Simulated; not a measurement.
Relaxed sheet of LaOF:

```
La O F
1.0
     3.79099    0.00000    0.00000
     0.00000    3.79099    0.00000
     0.00000    0.00000   34.00000
La O F
2 2 2
Direct
  0.00000 0.50000 0.53944
  0.50000 0.00000 0.46056
  0.00000 0.00000 0.50000
  0.50000 0.50000 0.50000
  0.50000 0.00000 0.56845
  0.00000 0.50000 0.43155
```

Computed with an electronic-structure code, DFT PBE+D3(BJ), scalar-relativistic, plane waves, PAW. Plane waves to 420 eV, a k mesh through Γ of 6×6×1 on the computed 6-atom cell and Gaussian smearing (0.02 eV); no spin polarisation. The sheet is isolated along c (Coulomb cut-off).

Atoms relax at each strain; gaps are the least on the k mesh and, where one was run, the band path; stress is positive in compression. Unstrained, the thickness is 4.655 Å; its gap was read on the k mesh alone and doesn't compare with the rows, so it is left out.

Under strain along x (y held):

```json
{"strain (%)": "-2", "ΔE (meV/cell)": "?", "σxx (N/m)": "?", "σyy (N/m)": "?", "gap": "?", "thickness (Å)": "?"}
{"strain (%)": "+2", "ΔE (meV/cell)": "19.0", "σxx (N/m)": "-2.10", "σyy (N/m)": "-0.31", "gap": "4.22 eV", "thickness (Å)": "4.618"}
{"strain (%)": "+5", "ΔE (meV/cell)": "113.7", "σxx (N/m)": "-4.86", "σyy (N/m)": "-0.55", "gap": "4.34 eV", "thickness (Å)": "4.565"}
```

Problem. Fill in the missing row.

Solution. ΔE (meV/cell): 19.6, σxx (N/m): 2.24, σyy (N/m): 0.38, gap: 4.01 eV, thickness (Å): 4.692.

Spin-orbit coupling is left out, which matters for the bands of heavy elements. Empty f levels come out too low without a Hubbard U and can form the conduction band's edge or flat bands above it. The sheet is a generated trial structure of the MOX type, which may not exist.

The stresses at ±2 % give C11 = 108 N/m along the strain and C12 = 17 N/m across it. The energy's curvature, (ΔE₊ + ΔE₋)/(ε²·A) with A = 14.37 Å², gives 108 N/m for C11.

Wall-clock times with 6 atoms in the input, where recorded: PBE+D3(BJ) cell relaxation, 16 s; PBE+D3(BJ) relaxation (3 runs), 56 to 73 s each. They ran on 2 threads of Arm Neoverse V2. Launch command: `dft run input.yaml --threads 2 --pin off --max-ram 5632MiB --backend cpu --events-out ev --progress --plain --runs-dir out`. Each time covers all that its run computed. The hosts were shared, and the program was a development build.
